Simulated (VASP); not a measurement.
Write the native input for VASP 6.6.1 that does the following.

```
Task                   : single point
Functional             : LDA
Potentials or basis    : VASP PAW LDA potentials, release 64 (Ce, O)
Cutoff                 : 520 eV
k mesh                 : 9 × 9 × 9
Occupations            : gaussian, width 0.05 eV
Spin                   : collinear spin, zero start
Starting moments       : [0.0, 0.0] μB
Further INCAR settings : ALGO = Normal; EDIFF = 1e-06; NBANDS = 20
```

The structure of CeO lies in POSCAR:

```
CeO
1.0
    1.2318552300      0.7112119500      3.9303922000
   -1.2318552300      0.7112119500      3.9303922000
    0.0000000000     -1.4224239000      3.9303922000
Ce O
1 1
Direct
    0.5000000000      0.5000000000      0.5000000000
    0.0000000000      0.0000000000      0.0000000000
```

The cell comes from a database or a generator and needn't be the stable form of this composition.

These files were run (other wordings do the same):

INCAR

```
ALGO = Normal
EDIFF = 1E-6
ENCUT = 520
GGA = CA
ISIF = 2
ISMEAR = 0
ISPIN = 2
LASPH = True
LCHARG = True
LELF = True
LMAXMIX = 6
LORBIT = 11
LREAL = False
LVHAR = True
LWAVE = False
MAGMOM = 0 0
NBANDS = 20
NELM = 150
PREC = Accurate
SIGMA = 0.05
```

KPOINTS

```
k-points
0
Gamma
  9 9 9
```

Potentials or basis: VASP PAW LDA potentials, release 64 (Ce, O).

Command:

```sh
$ cat potpaw_LDA.64/Ce/POTCAR potpaw_LDA.64/O/POTCAR > POTCAR
$ mpirun -np 1 vasp_std > vasp.out
```

It gave:

| Item | Value |
| --- | --- |
| Pressure | 110.9 GPa |
| Band gap on the k mesh | none (metal or under the smearing width) |
| Net moment | 0.00 μB per cell |
| Valence electrons inside the program's atomic spheres | Ce 11.64; O 4.97 |

Caveat: the magnetic or orbital state may not be the lowest; the pressure on the cell as given is tens of GPa; spin-orbit coupling is left out, which moves the levels of the heavy elements; without U or exact exchange the f levels are misplaced, which can close gaps and shift moments and volumes.

It took 3 min on 1 thread of Intel(R) Xeon(R) Platinum 8488C (Sapphire Rapids) (shared host), peak memory 0.22 GiB.
